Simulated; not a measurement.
Steps from a short run of molecular dynamics on a 2×2×1 supercell (16 atoms) of ZnCdS2 (ordering on zincblende), relaxed with r2SCAN; forces from PBEsol, 2×2×2 mesh, Fermi-Dirac smearing of 0.039 eV, Langevin thermostat and barostat (NPT), set at 450 K. Spin polarisation is off, nuclei are classical, and the run is far too short for thermal averages. The structure comes from a prototype and may be hypothetical.

Q: At 2 fs the positions in Å are
```
cell (Å): 7.914 0.000 0.000; 0.000 7.914 0.000; 0.000 0.000 5.700
Zn   0.002   0.009  -0.013
S    0.002   1.980   1.275
Cd   1.980   1.977   2.848
S    1.978   0.005   4.430
Zn  -0.003   3.955   0.001
S   -0.009   5.936   1.276
Cd   1.980   5.933   2.847
S    1.974   3.952   4.424
Zn   3.950   0.002   0.005
S    3.950   1.973   1.287
Cd   5.943   1.975   2.851
S    5.936   0.003   4.434
Zn   3.960   3.968  -0.001
S    3.960   5.928   1.271
Cd   5.932   5.935   2.852
S    5.930   3.957   4.413
```
What are the forces, and how far does the free energy (smearing included) lie above that of step 0, with the atoms on their sites?

A: 0.3 meV an atom; forces in eV/Å:
```
cell (Å), as above: 7.914 0.000 0.000; 0.000 7.914 0.000; 0.000 0.000 5.700
Zn  -0.009  -0.051   0.087
S   -0.017  -0.012   0.052
Cd  -0.027   0.009   0.033
S    0.012  -0.060  -0.131
Zn  -0.019   0.031  -0.009
S    0.052   0.031   0.037
Cd  -0.033   0.004   0.014
S    0.023   0.040  -0.051
Zn   0.035   0.000   0.014
S    0.083   0.069  -0.029
Cd  -0.036  -0.017  -0.022
S   -0.047  -0.028  -0.118
Zn  -0.032  -0.125  -0.009
S   -0.029   0.079   0.102
Cd   0.013   0.046   0.003
S    0.032  -0.015   0.027
```

Q: At 6 fs the positions in Å are
```
cell (Å): 7.904 0.000 0.000; 0.000 7.904 0.000; 0.000 0.000 5.693
Zn   0.007   0.027  -0.039
S    0.006   1.983   1.271
Cd   1.981   1.970   2.842
S    1.975   0.016   4.439
Zn  -0.008   3.951   0.002
S   -0.026   5.927   1.270
Cd   1.980   5.923   2.841
S    1.962   3.935   4.427
Zn   3.932   0.009   0.016
S    3.930   1.957   1.302
Cd   5.954   1.965   2.848
S    5.923   0.017   4.449
Zn   3.964   3.981  -0.005
S    3.957   5.901   1.263
Cd   5.916   5.927   2.852
S    5.914   3.951   4.390
```
What are the forces, and how far does the free energy (smearing included) lie above that of step 0, with the atoms on their sites?

A: 2.1 meV an atom; forces in eV/Å:
```
cell (Å), as above: 7.904 0.000 0.000; 0.000 7.904 0.000; 0.000 0.000 5.693
Zn  -0.065  -0.139   0.267
S   -0.042  -0.046   0.054
Cd  -0.089   0.043   0.096
S    0.045  -0.187  -0.304
Zn  -0.059   0.063  -0.019
S    0.151   0.129   0.052
Cd  -0.108  -0.010   0.041
S    0.087   0.126  -0.104
Zn   0.092  -0.046   0.048
S    0.268   0.206  -0.119
Cd  -0.128  -0.031  -0.080
S   -0.097  -0.141  -0.248
Zn  -0.103  -0.361  -0.045
S   -0.081   0.283   0.188
Cd   0.050   0.147   0.022
S    0.080  -0.037   0.151
```

Q: At 14 fs the positions in Å are
```
cell (Å): 7.871 0.000 0.000; 0.000 7.871 0.000; 0.000 0.000 5.669
Zn   0.021   0.065  -0.091
S    0.016   1.980   1.274
Cd   1.975   1.950   2.823
S    1.965   0.034   4.443
Zn  -0.026   3.929  -0.001
S   -0.047   5.903   1.252
Cd   1.973   5.891   2.830
S    1.930   3.900   4.432
Zn   3.897   0.024   0.031
S    3.870   1.909   1.321
Cd   5.967   1.947   2.837
S    5.895   0.053   4.464
Zn   3.971   3.992  -0.008
S    3.947   5.839   1.254
Cd   5.875   5.904   2.849
S    5.881   3.932   4.337
```
What are the forces, and how far does the free energy (smearing included) lie above that of step 0, with the atoms on their sites?

A: 13.4 meV an atom; forces in eV/Å:
```
cell (Å), as above: 7.871 0.000 0.000; 0.000 7.871 0.000; 0.000 0.000 5.669
Zn  -0.219  -0.284   0.644
S   -0.124  -0.074  -0.083
Cd  -0.250   0.164   0.355
S    0.195  -0.411  -0.605
Zn  -0.099   0.131   0.036
S    0.242   0.264   0.116
Cd  -0.232  -0.057   0.064
S    0.290   0.220  -0.253
Zn   0.187  -0.248   0.086
S    0.824   0.557  -0.247
Cd  -0.388  -0.074  -0.226
S   -0.231  -0.386  -0.439
Zn  -0.276  -0.813  -0.178
S   -0.191   0.721   0.320
Cd   0.182   0.355   0.014
S    0.090  -0.065   0.395
```

Q: At 18 fs the positions in Å are
```
cell (Å): 7.850 0.000 0.000; 0.000 7.850 0.000; 0.000 0.000 5.654
Zn   0.028   0.083  -0.117
S    0.029   1.979   1.270
Cd   1.969   1.938   2.813
S    1.957   0.041   4.431
Zn  -0.032   3.919  -0.002
S   -0.059   5.890   1.248
Cd   1.967   5.874   2.825
S    1.919   3.891   4.428
Zn   3.877   0.030   0.030
S    3.842   1.888   1.326
Cd   5.969   1.940   2.831
S    5.879   0.070   4.463
Zn   3.973   3.992  -0.010
S    3.942   5.809   1.252
Cd   5.853   5.888   2.845
S    5.861   3.915   4.309
```
What are the forces, and how far does the free energy (smearing included) lie above that of step 0, with the atoms on their sites?

A: 21.7 meV an atom; forces in eV/Å:
```
cell (Å), as above: 7.850 0.000 0.000; 0.000 7.850 0.000; 0.000 0.000 5.654
Zn  -0.320  -0.344   0.833
S   -0.242  -0.097  -0.129
Cd  -0.294   0.264   0.485
S    0.308  -0.510  -0.692
Zn  -0.122   0.182   0.048
S    0.312   0.311   0.089
Cd  -0.274  -0.078   0.032
S    0.361   0.203  -0.307
Zn   0.238  -0.337   0.119
S    1.079   0.684  -0.304
Cd  -0.469  -0.114  -0.359
S   -0.304  -0.511  -0.492
Zn  -0.356  -0.997  -0.240
S   -0.267   0.922   0.354
Cd   0.227   0.448   0.036
S    0.123  -0.026   0.528
```

Q: At 22 fs the positions in Å are
```
cell (Å): 7.834 0.000 0.000; 0.000 7.834 0.000; 0.000 0.000 5.642
Zn   0.036   0.104  -0.140
S    0.044   1.981   1.269
Cd   1.962   1.927   2.806
S    1.948   0.047   4.421
Zn  -0.040   3.912  -0.005
S   -0.067   5.882   1.250
Cd   1.965   5.862   2.823
S    1.908   3.889   4.426
Zn   3.860   0.039   0.030
S    3.828   1.874   1.327
Cd   5.973   1.937   2.826
S    5.863   0.085   4.460
Zn   3.974   3.989  -0.013
S    3.934   5.783   1.255
Cd   5.839   5.875   2.842
S    5.848   3.901   4.281
```
What are the forces, and how far does the free energy (smearing included) lie above that of step 0, with the atoms on their sites?

A: 30.1 meV an atom; forces in eV/Å:
```
cell (Å), as above: 7.834 0.000 0.000; 0.000 7.834 0.000; 0.000 0.000 5.642
Zn  -0.478  -0.401   1.003
S   -0.366  -0.116  -0.198
Cd  -0.260   0.378   0.569
S    0.452  -0.586  -0.752
Zn  -0.136   0.242   0.083
S    0.361   0.340   0.020
Cd  -0.327  -0.101   0.000
S    0.434   0.143  -0.363
Zn   0.278  -0.447   0.136
S    1.207   0.794  -0.290
Cd  -0.520  -0.188  -0.493
S   -0.322  -0.615  -0.504
Zn  -0.404  -1.114  -0.292
S   -0.283   1.089   0.339
Cd   0.246   0.546   0.034
S    0.116   0.036   0.709
```

Q: At 38 fs the positions in Å are
```
cell (Å): 7.845 0.000 0.000; 0.000 7.845 0.000; 0.000 0.000 5.650
Zn   0.052   0.183  -0.188
S    0.073   2.036   1.243
Cd   1.960   1.893   2.810
S    1.951   0.044   4.402
Zn  -0.066   3.933  -0.007
S   -0.095   5.895   1.282
Cd   1.994   5.874   2.846
S    1.915   3.914   4.461
Zn   3.843   0.045   0.036
S    3.866   1.847   1.345
Cd   6.047   1.932   2.821
S    5.823   0.113   4.459
Zn   3.984   3.987  -0.027
S    3.916   5.775   1.307
Cd   5.840   5.880   2.857
S    5.851   3.887   4.269
```
What are the forces, and how far does the free energy (smearing included) lie above that of step 0, with the atoms on their sites?

A: 43.1 meV an atom; forces in eV/Å:
```
cell (Å), as above: 7.845 0.000 0.000; 0.000 7.845 0.000; 0.000 0.000 5.650
Zn  -0.923  -0.558   1.092
S   -0.361  -0.407  -0.073
Cd  -0.010   0.735   0.422
S    0.496  -0.658  -0.526
Zn  -0.056   0.559   0.013
S    0.573   0.449  -0.177
Cd  -0.648  -0.257  -0.040
S    0.334  -0.061  -0.534
Zn   0.285  -0.566   0.202
S    0.991   0.976  -0.140
Cd  -0.654  -0.204  -0.573
S    0.129  -0.783  -0.348
Zn  -0.407  -0.949  -0.067
S   -0.098   0.960  -0.194
Cd   0.241   0.608   0.105
S    0.109   0.156   0.838
```

The PBEsol dynamics run behind this (16 atoms in its input) took 3.1 min (wall time) on 4 threads of Arm Neoverse V1, with a peak memory of 1.4 GiB. Launch command: `dft run input.yaml --threads 4 --pin off --max-ram 3686MiB --backend cpu --events-out ev --progress --plain --runs-dir out`. The host was shared with other jobs. The program was a development build.
